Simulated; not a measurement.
The calculation used DFT PBE, scalar-relativistic, plane waves, PAW. Settings: cutoff 420 eV, Γ-centred meshes spaced at most about 0.3 Å⁻¹, and about 0.25 Å⁻¹ or finer for metals (2π included), Gaussian smearing. No spin polarisation.

Each guess is relaxed in cell and atoms at zero pressure, on a coarse mesh first where it starts far from rest and then on a converged one. The steps can't lower the symmetry of the start, but it can rise. Energies are static (0 K, no zero-point motion).

Two unrelaxed guesses for SnTeO4:

A.

```
Sn Te O
1.0
     0.00000    3.72344    3.72344
     3.72344    0.00000    3.72344
     3.72344    3.72344    0.00000
Sn Te O
1 1 4
Direct
  0.75000 0.75000 0.75000
  0.50000 0.50000 0.50000
  0.12461 0.62616 0.12461
  0.12461 0.12461 0.62616
  0.12461 0.12461 0.12461
  0.62616 0.12461 0.12461
```

B.

```
Sn Te O
1.0
     3.02467    0.00000    0.00000
     0.00000    3.02467    0.00000
     0.00000    0.00000   11.60313
Sn Te O
1 1 4
Direct
  0.50000 0.50000 0.50000
  0.00000 0.00000 0.00000
  0.50000 0.50000 0.18097
  0.00000 0.00000 0.65245
  0.00000 0.00000 0.34755
  0.50000 0.50000 0.81903
```

Task: Where do they end, and which end is lower?

Result: B ends lower, by 1.21 eV/atom. A: F-43m at 17.2 Å³/atom → F-43m at 12.7 Å³/atom; B: P4/mmm at 17.7 Å³/atom → P4/mmm at 11.3 Å³/atom. Counting O atoms around Sn and Te (those within 1.25 times the shortest such distance or 1.15 times the sum of covalent radii; a plus sign parts nearer from farther groups; the shortest distance is added where it is long for a bond), the end of A has Sn 12 from 2.8 Å, Te 12 from 2.8 Å and the end of B has Sn 2+8, Te 2+8. End of A. Conventional cell: a = 6.737 Å. Sn is surrounded by 12 O at 2.79 Å and 4 Te at 2.92 Å; Te is surrounded by 12 O at 2.80 Å and 4 Sn at 2.92 Å; O has 6 O at 2.31–2.45 Å, 3 Sn at 2.79 Å and 3 Te at 2.80 Å. End of B. Conventional cell: a = 3.190 Å, c = 6.664 Å. Sn is surrounded by 2 O at 2.20 Å and 8 O at 2.51 Å; around Te lie 2 O at 2.23 Å and 8 O at 2.53 Å; around O on its first site lie 1 Sn at 2.20 Å, 1 O at 2.27 Å, 4 O at 2.51 Å and 4 Te at 2.53 Å; 1 more site not described.

Ends held by symmetry can be saddle points. Neither end is the lowest form computed: that has space group P2_1 (No. 4) and lies 0.97 eV/atom below the better end. Spin–orbit coupling, which can matter for Te, is left out. Some structure types and database cells were kept out of the candidates from the start, so a known form may be missing.
